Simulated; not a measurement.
## Two states of EuCl₂

```yaml
crystal:
  lattice:
    - [3.43428, 3.43428, 0.00000]
    - [-3.43428, 3.43428, 0.00000]
    - [0.00000, 0.00000, 6.86856]
  atoms:
    - { symbol: Eu, position: [0.00000, 0.00000, 0.00000] }
    - { symbol: Eu, position: [0.50000, 0.50000, 0.50000] }
    - { symbol: Cl, position: [0.50000, 0.00000, 0.25000] }
    - { symbol: Cl, position: [0.00000, 0.50000, 0.75000] }
    - { symbol: Cl, position: [0.50000, 0.00000, 0.75000] }
    - { symbol: Cl, position: [0.00000, 0.50000, 0.25000] }
```

Level: r2SCAN; 500 eV; 5×5×4 Γ-centred mesh; fermi-dirac occupations (width 0.0723 eV); the program, fixed geometry.

State A: Eu1 up, Eu2 down (collinear spin). State B: Eu1 up, Eu2 up (collinear spin).

Q: Compare the two self-consistent states.

A: They are level within 1 meV an atom.

```tsv
state	free energy (meV/atom)	largest moment in a small sphere (μB)	net moment (μB/cell)	gap on mesh (eV)	pressure (GPa)	largest force (eV/Å)
A	0.8	6.89	0.00	1.49	1.4	0.00
B	0.0	6.90	14.00	1.33	1.4	0.00
```

Origin: a known structure type with other elements, at an estimated volume, so it need not be a known compound. Caveats: an odd or shifted mesh can miss the band edges, so this level's true gap may be smaller; f shells without a U or exact exchange are poorly placed.

Of two timed runs behind this (inputs of 6 atoms), the shorter needed 68 s of wall time and the longer 88 s, on one thread (processor not recorded). The program was a development build.
